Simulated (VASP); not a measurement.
The system is GeH.

```
Ge H
1.0
     3.97000    0.00000    0.00000
    -1.98500    3.43812    0.00000
     0.00000    0.00000    5.54000
Ge H
2 2
Direct
  0.33333 0.66667 0.56679
  0.66667 0.33333 0.43321
  0.33333 0.66667 0.84838
  0.66667 0.33333 0.15162
```

Measurements of this composition are mostly on another form, of space group No. 186.

| Property | Result |
| --- | --- |
| Program | VASP 6.6.1 |
| Task | relaxation of cell and atoms |
| Functional | vdW-DF-cx |
| Potentials or basis | VASP PAW PBE potentials, release 64 (Ge_d, H) |
| Cutoff | 600 eV |
| k mesh | 9 × 9 × 6 |
| Occupations | gaussian, width 0.05 eV |
| Spin | no spin polarisation |

At the start: pressure 0.7 GPa; volume 18.90 Å³/atom.

**Question.** Where does the relaxation end?

**Answer.** Over 36 steps the energy falls by 5.2 meV/atom and the volume is 17.82 Å³/atom (-5.8 %); space group P-3m1 (No. 164, to 0.05 Å).

Step by step:
```tsv
step	energy change (eV)	largest force (eV/Å)	pressure (GPa)	volume (Å³)
1	0.0000	0.2791	0.70	75.62
2	-0.0041	0.4029	0.56	76.52
3	-0.0080	0.1124	0.63	76.15
4	-0.0106	0.0419	-0.18	77.08
5	-0.0106	0.0553	-0.01	77.04
6	-0.0110	0.0127	-0.04	77.00
7	-0.0112	0.0133	-0.02	76.96
8	-0.0113	0.0652	0.05	76.87
9	-0.0113	0.0292	-0.06	76.92
10	-0.0113	0.0463	0.02	76.90
11	-0.0113	0.0332	-0.03	76.91
12	-0.0115	0.0602	0.02	76.85
13	-0.0115	0.0592	0.01	76.85
14	-0.0116	0.0580	-0.02	76.82
15	-0.0117	0.0568	-0.03	76.79
16	-0.0120	0.0551	-0.07	76.72
17	-0.0125	0.0513	-0.14	76.58
18	-0.0132	0.0451	-0.34	76.31
19	-0.0132	0.0740	-0.64	75.74
20	-0.0134	0.0552	-0.50	76.01
21	-0.0136	0.0556	-0.43	75.96
22	-0.0140	0.0403	-0.45	75.79
23	-0.0147	0.0106	-0.51	75.46
24	-0.0159	0.0464	-0.55	74.80
25	-0.0172	0.1503	-0.57	73.47
26	-0.0182	0.1288	-0.41	73.05
27	-0.0191	0.1023	-0.32	72.53
28	-0.0202	0.0454	0.04	71.49
29	-0.0202	0.0432	0.07	71.45
30	-0.0203	0.0357	0.04	71.43
31	-0.0205	0.0123	0.08	71.38
32	-0.0206	0.0109	0.03	71.36
33	-0.0206	0.0225	0.01	71.32
34	-0.0206	0.0098	-0.17	71.35
35	-0.0206	0.0147	-0.08	71.33
36	-0.0207	0.0046	0.06	71.26
```

Final structure:
```xyz
4
Lattice="4.0276 0.0000 0.0000 -2.0138 3.4880 0.0000 0.0000 0.0000 5.0727" Properties=species:S:1:pos:R:3 pbc="T T T"
Ge    0.0000    2.3253    2.9021
Ge    2.0138    1.1627    2.1706
H     0.0000    2.3253    4.4515
H     2.0138    1.1627    0.6212
```

Caveat: the PAW data sets were made with another functional, which shifts forces and pressure a little.

The vdW-DF-cx cell relaxation behind this (4 atoms in its input) took 56 min (wall time) on one MPI rank of AMD EPYC 7R43 (Zen 3). The command was `mpirun -np 1 vasp_std > vasp.out`. The host was shared with other jobs.
